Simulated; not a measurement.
## LaCoO₃ (perovskite structure)

Computed with an electronic-structure code (plane waves, PAW, 420 eV cutoff): PBE, scalar-relativistic, collinear spin, Γ-centred 8×8×8 mesh, 0.05 eV Gaussian smearing. The datasets are the program's generated set soft_2.

```xyz
5
Lattice="3.8374 0.0000 0.0000 0.0000 3.8374 0.0000 0.0000 0.0000 3.8374" Properties=species:S:1:pos:R:3 pbc="T T T"
La    0.0000    0.0000    0.0000
Co    1.9187    1.9187    1.9187
O     0.0000    1.9187    1.9187
O     1.9187    1.9187    0.0000
O     1.9187    0.0000    1.9187
```

The start was a prototype's sites filled with these elements; the Crystallography Open Database holds the compound in this structure. The ideal cubic cell shuts out tilts of the octahedra, which such structures often take.

Magnetic state: ferromagnetic, site spin moments Co 1.41 μB.

Cell and atoms are those of this level's equilibrium.

The cell has space group Pm-3m (read at 0.01 Å). In it the stress is 0.00, 0.00, 0.00, 0.00, 0.00, 0.00 GPa and the largest force component 0.000 eV/Å. Each change below starts from this cell, without further relaxation. Stress is in GPa, positive in compression, in the order xx, yy, zz, yz, xz, xy; energies are counted from the cell above and are free energies with the smearing's entropy, which match forces and stress in a metal.

Task: What happens when atom 3 (O) is moved by 0.02 Å along x?

Result: The energy changes by 3.3 meV per cell, and the force on it along the shift is -0.328 eV/Å (−F/u = 16.42 eV/Å²). Stress: 0.07, 0.02, 0.02, 0.00, 0.00, 0.00.
```tsv
atom	Fx (eV/Å)	Fy	Fz
La1	0.016	0.000	0.000
Co2	0.203	0.000	0.000
O3	-0.328	0.000	0.000
O4	0.055	0.000	0.000
O5	0.055	0.000	0.000
```
In a harmonic crystal the energy would rise by −½F·u = ½ × 16.42 × 0.02² eV = 3.3 meV, which matches.

Task: What happens when atom 2 (Co) is moved by 0.12 Å along y?

Result: The energy changes by 113.5 meV per cell, and the force on it along the shift is -2.015 eV/Å (−F/u = 16.79 eV/Å²). Stress: 0.62, 2.67, 0.62, 0.00, 0.00, 0.00. Spin moments: Co 1.35; O 0.06 μB.
```tsv
atom	Fx (eV/Å)	Fy	Fz
La1	0.000	0.289	0.000
Co2	0.000	-2.015	0.000
O3	0.000	0.156	0.000
O4	0.000	0.156	0.000
O5	0.000	1.414	0.000
```
In a harmonic crystal the energy would rise by −½F·u = ½ × 16.79 × 0.12² eV = 120.9 meV, close to the run's value; the rest is anharmonic or numerical.

Task: What stress follows from an engineering strain of -1 % in xy, atoms carried along?

Result: 0.01, 0.01, 0.01, 0.00, 0.00, 0.86 GPa; the energy changes by 1.6 meV per cell.
The change of the stress over the strain gives a clamped-atom stiffness of about 86 GPa for this component.
In a harmonic crystal the energy would rise by V(½Cε² − σ₀ε), with σ₀ the stress of the unstrained cell, = 1.5 meV, close to the run's value; the rest is anharmonic or numerical.

Task: What stress follows from an engineering strain of 2 % in xy, atoms carried along?

Result: 0.06, 0.06, 0.02, 0.00, 0.00, -1.73 GPa; the energy changes by 6.1 meV per cell.
The change of the stress over the strain gives a clamped-atom stiffness of about 86 GPa for this component.
In a harmonic crystal the energy would rise by V(½Cε² − σ₀ε), with σ₀ the stress of the unstrained cell, = 6.1 meV, which matches.

Task: All atoms and the cell are disturbed at random:
```
CELL_PARAMETERS angstrom
3.83606 0.02251 -0.01029
0.02251 3.82381 0.01052
-0.01029 0.01052 3.90929
ATOMIC_POSITIONS crystal
La 0.99426 0.99233 0.97710
Co 0.48066 0.51482 0.50808
O 0.98756 0.51624 0.50200
O 0.51880 0.49076 0.00107
O 0.51871 0.98585 0.51175
```
Give the energy change, the stress and the forces.

Result: 195.8 meV per cell; stress -0.38, 1.55, -2.47, -0.01, 0.67, -1.24 GPa. Spin moments: Co 1.35; O 0.05, 0.06 μB.
| atom | Fx (eV/Å) | Fy | Fz |
| --- | --- | --- | --- |
| La1 | -0.190 | 0.126 | 0.269 |
| Co2 | 0.779 | -1.572 | -0.503 |
| O3 | 0.386 | -0.274 | 0.045 |
| O4 | -0.444 | 0.024 | 0.228 |
| O5 | -0.530 | 1.696 | -0.039 |

Task: All atoms and the cell are disturbed at random:
```
CELL_PARAMETERS angstrom
3.86344 0.04642 0.02897
0.04642 3.84013 -0.02597
0.02897 -0.02597 3.81751
ATOMIC_POSITIONS crystal
La 0.00669 0.00304 0.99281
Co 0.50469 0.50252 0.49798
O 0.00646 0.50031 0.49100
O 0.48627 0.48990 0.00549
O 0.49589 0.00423 0.51272
```
Give the energy change, the stress and the forces.

Result: 43.6 meV per cell; stress -0.27, -0.20, 0.58, 1.28, -1.54, -2.01 GPa.
| atom | Fx (eV/Å) | Fy | Fz |
| --- | --- | --- | --- |
| La1 | 0.023 | 0.042 | 0.070 |
| Co2 | -0.029 | 0.002 | 0.292 |
| O3 | -0.404 | 0.084 | 0.133 |
| O4 | 0.243 | 0.154 | -0.423 |
| O5 | 0.166 | -0.283 | -0.072 |

Spin–orbit coupling, which matters for such heavy elements, is left out. Site moments are of spin, integrated over atomic spheres. Compounds of this kind are often insulators, Mott or charge-transfer ones with an open 3d shell, so the metal found may come from the functional, which lacks a U or exact exchange, or from the structure.

Timing: 7 timed runs behind this (inputs of 5 atoms) needed 8.1 to 92 s of wall time each (median 26 s), on 4 threads of Arm Neoverse V2. Launch command: `dft run input.yaml --threads 4 --pin off --max-ram 8192MiB --backend cpu --events-out ev --progress --plain --runs-dir out`. The hosts were shared with other jobs. The program was a development build.
